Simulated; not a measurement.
# SiC with La replacing Si: Gradients around a point defect

Defect: La replacing Si, cell charge -1, 54 atoms; a supercell of SiC (zinc blende type, F-43m) built from a structure deposited in the COD, with the ions relaxed around the defect (PBE).

```cif
data_LaSi26C27
_symmetry_space_group_name_H-M 'F-43m'
_symmetry_Int_Tables_number 216
_cell_length_a 13.0740
_cell_length_b 13.0740
_cell_length_c 13.0740
_cell_angle_alpha 90.000
_cell_angle_beta 90.000
_cell_angle_gamma 90.000
loop_
_atom_site_label
_atom_site_type_symbol
_atom_site_symmetry_multiplicity
_atom_site_Wyckoff_symbol
_atom_site_fract_x
_atom_site_fract_y
_atom_site_fract_z
La La 4 a 0.0000 0.0000 0.0000
Si2 Si 48 h 0.1686 0.9980 0.1686
Si5 Si 16 e 0.3329 0.8329 0.1671
Si9 Si 16 e 0.6666 0.6666 0.3334
Si15 Si 24 f 0.5000 0.6669 0.5000
C28 C 16 e 0.0992 0.9008 0.0992
C29 C 24 g 0.2500 0.9170 0.2500
C33 C 48 h 0.5832 0.7505 0.4168
C41 C 16 e 0.4166 0.5834 0.4166
C54 C 4 c 0.7500 0.2500 0.7500
```

One atom of each set is listed; the run and its k-mesh use a cell of 54 atoms with edges of 9.24, 9.24, 9.24 Å.

The numbers come from a DFT calculation (r2SCAN, plane waves and PAW, scalar-relativistic, 500 eV cutoff, Γ-centred 3×3×3 k-points, Fermi–Dirac smearing 0.01 eV, cell charge -1).

Conventions: |V_zz| ≥ |V_yy| ≥ |V_xx|, η = (V_xx − V_yy)/V_zz, C_Q = eQV_zz/h.

Moments used: Q(139La) = 206.0 mb. A dash for C_Q marks nuclei without such a moment.

**Question.** List the sites by distance from the defect with their parameters.

**Answer.** The run is not spin-polarised.

| site | atoms alike | distance (Å) | to the next image (Å) | V_zz (10²¹ V/m²) | η | C_Q (MHz) |
| --- | --- | --- | --- | --- | --- | --- |
| La | 1 | 0.00 | 9.24 | 0.00 | – | 0 |
| C28 | 4 | 2.25 | 7.52 | -2.46 | 0.00 | – |
| Si2 | 12 | 3.12 | 6.13 | 2.03 | 0.27 | – |
| C33 | 12 | 3.61 | 6.45 | 0.16 | 0.25 | – |
| Si15 | 6 | 4.35 | 6.89 | -0.16 | 0.85 | – |
| C29 | 6 | 4.75 | 4.75 | -1.19 | 0.04 | – |
| Si5 | 4 | 5.34 | 5.34 | 0.34 | 0.00 | – |
| C54 | 1 | 5.66 | 5.66 | 0.00 | – | – |

The nearest sites are listed, then the nearest (where missing) and the farthest of each element: 8 of 10 sites, with |V_zz| up to 0.050 on the others.

In the pure host every site is cubic and has no gradient, so all of these come from the defect and its images.

The impurity has 4 C at 2.25 Å.

The defect repeats with the cell of 54 atoms, so it feels its images. C29, Si5 and C54 lie about as near to a second image as to the first, so V_zz and η there (zeros too) aren't those beside a lone defect. The relaxation keeps the site symmetry -43m of the start, so the impurity can't leave its site; a start off the site could end lower. A uniform background compensates the cell's charge. Without spin–orbit coupling (the program notes it for La) the gradients can shift by some per cent, and by up to a factor of two as the program warns. With a gap of 1.0 eV on this mesh, small gradients can still move by 0.1 × 10²¹ V/m² or more as the k-mesh gets denser. The cell keeps the host's lattice, and with the defect in it the r2SCAN pressure is 6 GPa (in a charged cell this depends on the convention for the mean potential). Where η is near 1 the sign of V_zz means little.

Timing: the run behind this (54 atoms in its input) took 2.5 min of wall time on one thread of AMD EPYC 7R43 (Zen 3), with a peak memory of 2.3 GiB. Command: `dft run input.yaml --threads 1 --pin off --max-ram 3072MiB --backend cpu --events-out ev --progress --plain --runs-dir out`. The machine was shared, so the time is rough. The program was a development build.
